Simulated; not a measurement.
# LaN (zincblende): other levels of theory at one geometry

One table from this session's results is given with a row withheld; the runs are named, their logs left out.

Method: DFT at several levels, plane waves, PAW.

4 further runs of the same task are left out: 1 that didn't finish, 3 set aside as unsound or not needed.

## The system as given

Symmetry: F-43m, No. 216, cubic system. Conventional cell: a = 5.613 Å, b = 5.613 Å, c = 5.613 Å, α = 90.00°, β = 90.00°, γ = 90.00°. Around La (site symmetry -43m) lie 4 N at 2.43 Å. N (site symmetry -43m) is surrounded by 4 La at 2.43 Å.

Structure file:

```
CELL_PARAMETERS angstrom
0.00000 2.80646 2.80646
2.80646 0.00000 2.80646
2.80646 2.80646 0.00000
ATOMIC_POSITIONS crystal
La 0.00000 0.00000 0.00000
N 0.25000 0.25000 0.25000
```

This cell comes from an earlier session at PBE: 22.104 Å³/atom at 0.00 GPa, on a 10×10×10 mesh, mesh gap 1.17 eV.

Levels to run: PBE+SOC; r²SCAN; PBEsol; LDA; HSE06. Hardware: 2 threads of Arm Neoverse N1, shared host.

Set-up of the first run:

File input.yaml:

```yaml
crystal:
  lattice:
    - [0.0, 2.8064599002, 2.8064599002]
    - [2.8064599002, 0.0, 2.8064599002]
    - [2.8064599002, 2.8064599002, 0.0]
  atoms:
    - { symbol: La, position: [0.0, 0.0, 0.0] }
    - { symbol: "N", position: [0.25, 0.25, 0.25] }
basis:
  ecutwfc: 420
  ecutrho_ratio: 4
kpoints:
  mp_grid: { grid: [10, 10, 10] }
hamiltonian:
  xc: pbe
scf:
  occupations: { method: gaussian, width: 0.05 }
output:
  forces: true
  stress: true
  eigenvalues: true
  populations: true
  hubbard: { sites: [{ species: La, l: f }] }
  dos: { projected: true, de: 0.02 }
  write_density: true
  write_potential: true
  elf: true
  volumetric_format: npy
magnetization:
  noncollinear: true
  spin_orbit: true
```

Launch:

```console
dft run input.yaml --threads 2 --pin off --max-ram 2662MiB --backend cpu --events-out ev --progress --plain --runs-dir out
```

Steps of the session up to this table: PBE+SOC; r²SCAN; PBEsol; LDA; HSE06.

One of the session's tables, all rows but one given; the rest of the session is left out.

```
  level  gap on the mesh (eV)  pressure (GPa)
    PBE                  1.17             0.0
    LDA                  1.00            -5.1
 PBEsol                     ?               ?
PBE+SOC                  1.09            -0.1
 r²SCAN                  1.51            -0.4
  HSE06                  2.17            -1.0
```

Q: Estimate the row for PBEsol from the others.

The run gave: gap on the mesh (eV): 1.05; pressure (GPa): -3.1. In the column «gap on the mesh (eV)» it lies between LDA (1.00) and PBE+SOC (1.09).

The pressure runs from -5.1 GPa (LDA) to 0.0 GPa (PBE); a negative pressure means that level wants a smaller cell, a positive one a larger cell. The gap is widest with HSE06 (2.17 eV) and narrowest with LDA (1.00 eV). Total energies of different levels have different zeros and can't be compared.

Caveats from the session: Warnings in the runs' records: stress exchange threshold loose, stress scf threshold loose.

Wall time of the runs with 2 atoms in the input: LDA single point, 3.1 s; PBEsol single point, 3.2 s; r2SCAN single point, 7.7 s; PBE single point with spin-orbit coupling, 17 s; PBE single point, 20 s; HSE06 single point, 48 s. They ran on 2 threads of Arm Neoverse N1. This isn't a like-for-like benchmark. The machines were shared, so the times are rough. The program was a development build.
